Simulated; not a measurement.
**Notes on GeI2**

```yaml
crystal:
  lattice:
    - [0.00000, 4.01650, 4.01650]
    - [4.01650, 0.00000, 4.01650]
    - [4.01650, 4.01650, 0.00000]
  atoms:
    - { symbol: Ge, position: [0.00000, 0.00000, 0.00000] }
    - { symbol: I, position: [0.25000, 0.25000, 0.25000] }
    - { symbol: I, position: [0.75000, 0.75000, 0.75000] }
```

Method: PBEsol, no spin polarisation; PAW, plane waves to 420 eV, 7×7×7 Γ-centred mesh, fermi-dirac occupations (width 0.1 eV), atoms fixed.

Q: Which element gives electrons and which takes them?

A: Bader charges in e: Ge +0.79, I -0.40. In the mean Ge gives up most and I takes most.

Q: Are the atoms at rest?

A: The forces vanish by the symmetry of the sites.

Q: Metal or insulator? Give the gap.

A: The gap is 0.87 eV, indirect (the least direct gap found is 0.93 eV).

Q: Is the cell too large or too small?

A: The pressure is -4.9 GPa (compression positive), so with the atoms held at these fractions the cell would first shrink.

Q: Which orbitals make up the band edges?

A: Within 0.7 eV of the edges, the states project mainly on I p (96 %) below the gap and on Ge p (74 %) and I p (22 %) above it.

Origin: a known structure type with other elements, at an estimated volume, so it need not be a known compound. Caveats: no spin-orbit coupling, which can shift this gap by tenths of an eV.

Time and hardware: the run behind this (3 atoms in its input) took 13 s of wall time on one thread (processor not recorded). The program was a development build.
